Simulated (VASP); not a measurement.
# RbBr: molecular dynamics with a thermostat

RbBr, Fm-3m (no. 225), 8 atoms in the cell. PBE, molecular dynamics; PAW potentials Rb_pv, Br (PBE set).

Ensemble: NVT; Target temperature (K): 1000.

## Input

INCAR:
```
SYSTEM = RbBr
ALGO = Normal
ANDERSEN_PROB = 0.05
EDIFF = 1E-5
ENCUT = 220
GGA = PE
IBRION = 0
ISIF = 2
ISMEAR = 0
ISYM = 0
KPAR = 2
LASPH = .TRUE.
LCHARG = .FALSE.
LREAL = Auto
LWAVE = .FALSE.
MDALGO = 1
NELM = 60
NELMIN = 4
NSW = 80
POTIM = 3.0
PREC = Normal
RANDOM_SEED = 938005 0 0
SIGMA = 0.05
TEBEG = 1000
TEEND = 1000
```

KPOINTS:
```
k-points
0
Monkhorst-Pack
  2 2 2
```

POSCAR:
```
RbBr
1.0
    6.8540000000      0.0000000000      0.0000000000
    0.0000000000      6.8540000000      0.0000000000
    0.0000000000      0.0000000000      6.8540000000
Rb Br
4 4
Direct
    0.0000000000      0.0000000000      0.0000000000
    0.0000000000      0.5000000000      0.5000000000
    0.5000000000      0.0000000000      0.5000000000
    0.5000000000      0.5000000000      0.0000000000
    0.5000000000      0.0000000000      0.0000000000
    0.5000000000      0.5000000000      0.5000000000
    0.0000000000      0.0000000000      0.5000000000
    0.0000000000      0.5000000000      0.0000000000
```

Commands:
```
cat potpaw_PBE.64/Rb_pv/POTCAR potpaw_PBE.64/Br/POTCAR > POTCAR
mpirun -np 2 vasp_std > vasp.out
```

## Result

- Mean temperature (K): 558
- Rise of the mean potential energy above the start (meV/atom): 29.5
- Electronic steps per ionic step after the first: 4.3

Course of the run:

| Time (fs) | Temperature (K) | Potential energy less the first (meV/atom) |
|---|---|---|
| 3 | 1000 | 0.0 |
| 21 | 760 | 7.4 |
| 39 | 606 | 22.8 |
| 57 | 340 | 37.9 |
| 75 | 202 | 46.3 |
| 93 | 247 | 43.9 |
| 111 | 459 | 34.3 |
| 132 | 558 | 26.5 |
| 150 | 501 | 24.5 |
| 168 | 656 | 18.2 |
| 186 | 599 | 19.0 |
| 204 | 580 | 30.0 |
| 222 | 471 | 47.4 |
| 240 | 802 | 54.6 |

REPORT:
```
MDALGO =   1
         ANDERSEN_PROB =  0.05000000
               SCALING =       0
                 CNEXP =     9.000   14.000
           RANDOM_SEED =            938005                0                0

   original number of atomic DOF:         21
   number of independent constraints:      0
   number of active DOF:                  21

========================================
         MD step No.       1
========================================

  Atomic velocities initialized by STEP_tb

  >Energies
                    E_tot             E_pot             E_kin               EPS                ES
   e_b>   -0.23366935E+02   -0.24271761E+02    0.90482582E+00    0.00000000E+00    0.00000000E+00

  >Temperature
               T_sim     T_inst
   tmprt>   1000.000   1000.000

  >Thermostat, num. of collisions:                0

           RANDOM_SEED =            938005              102                0

[... steps left out ...]

========================================
         MD step No.      80
========================================

  >Energies
                    E_tot             E_pot             E_kin               EPS                ES
   e_b>   -0.23109781E+02   -0.23835085E+02    0.72530414E+00    0.00000000E+00    0.00000000E+00

  >Temperature
               T_sim     T_inst
   tmprt>   1000.000    801.596

  >Thermostat, num. of collisions:                1

           RANDOM_SEED =            938005             5000                0
```

OSZICAR:
```
N       E                     dE             d eps       ncg     rms          rms(c)
DAV:   1     0.253072303040E+03    0.25307E+03   -0.14677E+04   280   0.724E+02
DAV:   2    -0.471727463845E+01   -0.25779E+03   -0.25335E+03   365   0.196E+02
DAV:   3    -0.249030923447E+02   -0.20186E+02   -0.20164E+02   269   0.526E+01
DAV:   4    -0.251173970360E+02   -0.21430E+00   -0.21420E+00   334   0.637E+00
DAV:   5    -0.251195929604E+02   -0.21959E-02   -0.21959E-02   302   0.628E-01    0.659E+00
DAV:   6    -0.242785163552E+02    0.84108E+00   -0.18031E+00   272   0.424E+00    0.497E+00
DAV:   7    -0.242232983544E+02    0.55218E-01   -0.87966E-01   296   0.313E+00    0.235E+00
DAV:   8    -0.242653319080E+02   -0.42034E-01   -0.69185E-02   269   0.121E+00    0.220E-01
DAV:   9    -0.242682709861E+02   -0.29391E-02   -0.20223E-03   296   0.196E-01    0.158E-01
DAV:  10    -0.242717569985E+02   -0.34860E-02   -0.50882E-03   270   0.301E-01    0.347E-02
DAV:  11    -0.242717369515E+02    0.20047E-04   -0.17629E-04   312   0.484E-02    0.118E-02
DAV:  12    -0.242717575223E+02   -0.20571E-04   -0.19048E-05   216   0.183E-02    0.511E-03
[... left out ...]
     77 T=   799. E= -.23135407E+02 F= -.23858077E+02 E0= -.23858077E+02  EK= 0.72267E+00 SP= 0.00E+00 SK= 0.00E+00
     79 T=   783. E= -.23135369E+02 F= -.23843841E+02 E0= -.23843841E+02  EK= 0.70847E+00 SP= 0.00E+00 SK= 0.00E+00
[... last step whole ...]
       N       E                     dE             d eps       ncg     rms          rms(c)
DAV:   1    -0.238350663568E+02    0.87745E-02   -0.13170E-02   291   0.179E+00    0.144E-02
DAV:   2    -0.238350850299E+02   -0.18673E-04   -0.22032E-04   268   0.659E-02    0.169E-02
DAV:   3    -0.238350850620E+02   -0.32083E-07   -0.24565E-06   160   0.761E-03    0.104E-02
DAV:   4    -0.238350848911E+02    0.17090E-06   -0.13358E-06   140   0.554E-03
     80 T=   802. E= -.23109781E+02 F= -.23835085E+02 E0= -.23835085E+02  EK= 0.72530E+00 SP= 0.00E+00 SK= 0.00E+00
```

Limits: 240 fs of 8 atoms are too short for converged averages.

VASP 6.6.1 took 202 s on 2 cores (AMD EPYC 9R45 (Zen 5)), a shared host.
